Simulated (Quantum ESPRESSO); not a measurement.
# CoP: single point with PBEsol+U

Crystal: CoP.

```
CELL_PARAMETERS angstrom
0.00000 2.31079 2.31079
2.31079 0.00000 2.31079
2.31079 2.31079 0.00000
ATOMIC_POSITIONS crystal
Co 0.50000 0.50000 0.50000
P 0.00000 0.00000 0.00000
```

The cell was built by a generator and needn't be a form met in nature.

| Item | Value |
| --- | --- |
| Program | Quantum ESPRESSO 7.5 |
| Task | single point |
| Functional | PBEsol |
| Potentials or basis | SSSP 1.3 efficiency PBE |
| Cutoff | 748 eV |
| Density cutoff | 5987 eV |
| k mesh | 10 × 10 × 10 |
| Occupations | fermi-dirac, width 0.05 eV |
| Spin | collinear spin, ferromagnetic start |
| Starting moments | [2.0, 0.0] μB |
| Hubbard terms | Co d U = 6 eV |
| Hubbard projectors | ortho-atomic |
| Mixing beta | 0.3 |
| Most SCF iterations | 120 |
| SCF threshold | 4e-10 Ry |

```yaml
Pressure: 9.9 GPa
Band_gap_on_the_k_mesh: none (metal or under the smearing width)
Net_moment: 0.65 μB per cell
Absolute_moment: 1.50 μB per cell
Site_moments: Co +1.06; P -0.26 μB
Valence_electrons_inside_the_program's_atomic_spheres: Co 15.35; P 2.73
```

Levels at points of the mesh, in eV from the Fermi level:
Spin up:
```csv
k point,band 9,band 10,band 11,band 12,band 13,band 14
"(0.00, 0.00, 0.00)",-3.40,-3.40,2.38,2.38,2.38,10.38
"(0.00, 0.00, -0.50)",-2.84,-2.84,-1.93,4.71,4.71,6.10
"(0.00, -0.50, -0.50)",-2.67,-2.67,-1.02,-1.02,-0.83,3.85
```
Spin down:
| k point | band 8 | band 9 | band 10 | band 11 | band 12 | band 13 | band 14 | band 15 |
| --- | --- | --- | --- | --- | --- | --- | --- | --- |
| (0.00, 0.00, 0.00) | -3.19 | 1.11 | 1.11 | 2.00 | 2.00 | 2.00 | 10.20 | 11.09 |
| (0.00, 0.00, -0.50) | -3.02 | -1.21 | -0.77 | -0.77 | 5.81 | 6.37 | 6.37 | 7.15 |
| (0.00, -0.50, -0.50) | -1.79 | -1.79 | -1.32 | -1.32 | 1.70 | 2.28 | 5.01 | 7.63 |

Eigenvalues of the final occupation matrices:
| site | spin | trace | eigenvalues |
| --- | --- | --- | --- |
| Co 1 3d | 1 | 4.49 | 0.81 0.81 0.96 0.96 0.96 |
| Co 1 3d | 2 | 3.38 | 0.27 0.27 0.95 0.95 0.95 |

Wall time 100 s on 1 thread of Arm Neoverse V2, with other jobs on the host, peak memory 0.17 GiB.

Caveat: the potentials were made for another functional, which shifts forces and pressure; a cell with one magnetic atom can't hold antiferromagnetic order, which such compounds often take; the U is typed as a test and isn't derived for this compound. The state reached can hang on the start; a lower one may exist.
